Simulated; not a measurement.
**WSTe: the cell at several levels of theory**

An exercise on one series of results from a longer session: the logs are not shown, and one member is left open.

The runs shown are made with an electronic-structure code. PAW datasets, plane waves, zero pressure. Simulation only: spin-unpolarised, and no claim that this is the phase found in nature.

1 further run of the same task is left out (for a known fault of the program).

## Starting point

In-plane lattice: a = 4.275 Å, b = 4.275 Å, γ = 120.0°; thickness between the outer nuclei 3.47 Å. Near W stand 3 S at 3.02 Å and 3 Te at 3.02 Å; near S stand 3 W at 3.02 Å; near Te stand 3 W at 3.02 Å.

The structure in full:

```xyz
3
Lattice="4.2747 0.0000 0.0000 -2.1373 3.7020 0.0000 0.0000 0.0000 18.0000" Properties=species:S:1:pos:R:3 pbc="T T F"
W     0.0000    0.0000    9.0000
S     0.0000    2.4680   10.7370
Te    2.1373    1.2340    7.2630
```
Periodic in the plane only; c spans the vacuum.

The first run:

input.yaml

```yaml
crystal:
  lattice:
    - [4.27467996, 0.0, 0.0]
    - [-2.13733998, 3.7019814384, 0.0]
    - [0.0, 0.0, 18.0]
  atoms:
    - { symbol: W, position: [0.0, 0.0, 0.5] }
    - { symbol: S, position: [0.3333333333, 0.6666666667, 0.596498057] }
    - { symbol: Te, position: [0.6666666667, 0.3333333333, 0.403501943] }
  periodic: [true, true, false]
kpoints:
  mp_grid: { grid: [6, 6, 1] }
hamiltonian:
  xc: pbe
scf:
  occupations: { method: fermi_dirac, width: 0.02 }
relax:
  f_tol: 0.005
  cell: {}
```

Among the steps run: PBE: cell and atoms; r2SCAN: cell and atoms; PBEsol: cell and atoms; Relaxing with LDA; HSE06: cell and atoms.

One table of the session follows, with a row left open; its other results are not shown here.

| level | a (Å) | area (Å²/atom) |
| --- | --- | --- |
| PBE | ? | ? |
| r2SCAN | 3.345 | 3.230 |
| PBEsol | 3.273 | 3.092 |
| LDA | 3.251 | 3.052 |
| HSE06 | 3.291 | 3.126 |

Q: Estimate the row for PBE from the others.

**Answer.** a (Å): 3.327; area (Å²/atom): 3.195. In the column «a (Å)» it lies between HSE06 (3.291) and r2SCAN (3.345).

What this shows: From the start to the first minimum the area moved by -39.4 %. LDA gives the smallest cell and r2SCAN the largest; they differ by 5.8 % in area, a mean of 2.9 % in length. LDA's area lies 4.5 % below PBE's. The meshes differ: PBE 6×6×1, r2SCAN 12×12×1, PBEsol 12×12×1, LDA 12×12×1, HSE06 6×6×1.

To keep in mind: Warnings in the runs' records: band table not solved further, slab cell height set.
